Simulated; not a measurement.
ZnCdTe₂ as one 4-atom ordering (P3m1) on the wurtzite lattice, relaxed with r2SCAN. It is trigonal, P3m1 (No. 156); a = 4.461 Å, c = 7.392 Å in the conventional setting, 31.86 Å³ an atom. Zn has 4 Te at 2.65–2.70 Å; Cd has 4 Te at 2.80–2.83 Å; Te has 1 Zn at 2.65 Å and 3 Cd at 2.80 Å; Te has 3 Zn at 2.70 Å and 1 Cd at 2.83 Å.

The axes x, y and z are those of this cell:
```
Zn Cd Te
1.0
     4.46148    0.00000    0.00000
    -2.23074    3.86376    0.00000
     0.00000    0.00000    7.39207
Zn Cd Te
1 1 2
Direct
  0.33333 0.66667 0.99888
  0.66667 0.33333 0.50556
  0.33333 0.66667 0.35755
  0.66667 0.33333 0.88801
```

Unstrained: With PBE the gap is 0.716 eV and direct, at Γ. The r2SCAN gap is direct at Γ: 1.230 eV. The HSE06 gap is direct at Γ: 1.634 eV. Meshes: PBE 6×6×4, r2SCAN 6×6×4, HSE06 6×6×2. Strains are changes of length per length, and xy shears are angles. After each strain the atoms were relaxed again with r2SCAN within the symmetry that the strain leaves, so tilts or polar shifts that break it weren't tested; points keep the names that they have in the unstrained zone. No spin polarisation and no zero-point or thermal motion; the cell was built from a prototype and may be hypothetical.

Task: Estimate what xy shear, engineering strain (angle) -4.54 % does to the gap.

Result: PBE: the gap goes from 0.716 to 0.618 eV (-0.098 eV); with r2SCAN the top three valence levels at Γ, grouped 2+1 from the top over 240 meV, become 1+1+1 over 340 meV. r2SCAN: the gap goes from 1.230 to 1.126 eV (-0.104 eV). The r2SCAN energy rises by 3.5 meV an atom.

Spin-orbit coupling is left out, which matters wherever the heavy atoms make up the band edges.

The meshes of the hybrids are coarse, so their gaps aren't converged to the digits shown.

The splittings at Γ are without spin-orbit coupling, which regroups them where it is of like size or larger.

Wall-clock times with 4 atoms in the input: PBE single point, 15 s on 4 threads; PBE band structure, 17 s on 2 threads; r2SCAN single point (2 runs), 16 to 24 s each on 2 to 4 threads; PBE relaxation, 32 s on 2 threads; r2SCAN relaxation, 61 s on 2 threads; HSE06 single point, 3 min on 2 threads. They ran on Arm Neoverse V1 (where recorded). Launch command of the longest: `dft run input.yaml --threads 2 --pin off --max-ram 2211MiB --backend cpu --events-out ev --progress --plain --runs-dir out`. This isn't a like-for-like benchmark. Some hosts were shared with other jobs. The program was a development build.
